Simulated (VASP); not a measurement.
Runs of VASP 6.6.1 on GaF. Symmetry: F-43m, No. 216, cubic system. The conventional cell has a = 5.154 Å, b = 5.154 Å, c = 5.154 Å, α = 90.00°, β = 90.00°, γ = 90.00°. Ga (site symmetry -43m) is surrounded by 4 F at 2.23 Å. Around F (site symmetry -43m) lie 4 Ga at 2.23 Å. The cell was built by a generator and needn't be a form met in nature.

```tsv
task	level	cell	k mesh	cutoff (eV)	smearing	ions in elastic constants	gap on the mesh (eV)	pressure (GPa)	relaxed volume (Å³/atom)
band structure	MS2	as given	9 × 9 × 9	520	fermi-dirac 0.05 eV	-	0.96	11.1	-
relaxation of cell and atoms	r2SCAN+D3(BJ)	relaxed	9 × 9 × 9	600	gaussian 0.05 eV	-	2.44	0.0	22.14
single point	r2SCAN	as given	9 × 9 × 9	520	fermi-dirac 0.05 eV	-	(a)	12.4	-
relaxation of cell and atoms	revTPSS	relaxed	9 × 9 × 9	600	gaussian 0.05 eV	-	2.11	0.0	21.58
relaxation of cell and atoms	r2SCAN	relaxed	9 × 9 × 9	600	gaussian 0.05 eV	-	2.37	0.0	(b)
band structure	TPSS	as given	9 × 9 × 9	520	fermi-dirac 0.05 eV	-	0.96	12.3	-
band structure	revTPSS	as given	9 × 9 × 9	520	fermi-dirac 0.05 eV	-	(c)	11.4	-
```

Alike in all rows: potentials or basis VASP PAW PBE potentials, release 64 (Ga_d, F); no spin polarisation.

**Question.** Fill in the values left out.

**Answer.** (a) 1.15; (b) 21.77; (c) 0.85.

Caveats: the PAW data sets were made with another functional, which shifts forces and pressure a little; an odd mesh through Γ misses points on the zone boundary, where band edges often lie (some runs); the mesh misses the band edges, which the band path finds closer together (some runs); the volume moved by over 15 % at a fixed basis, so the end points are rough (some runs).

A k mesh can miss the band edges, and the runs leave out spin-orbit coupling on Ga.

Wall times with 2 atoms in the input: r2SCAN single point, 85 s; TPSS band structure, 2.3 min; revTPSS band structure, 2.7 min; MS2 band structure, 3.3 min; r2SCAN+D3(BJ) cell relaxation, 4.9 min; revTPSS cell relaxation, 5 min; r2SCAN cell relaxation, 13 min. They ran on one MPI rank of Intel Xeon 6975P-C (Granite Rapids) or Intel Xeon Platinum 8488C (Sapphire Rapids). Launch command: `mpirun -np 1 vasp_std > vasp.out`. Each time covers all that its run computed. The hosts were shared, so the times are rough.
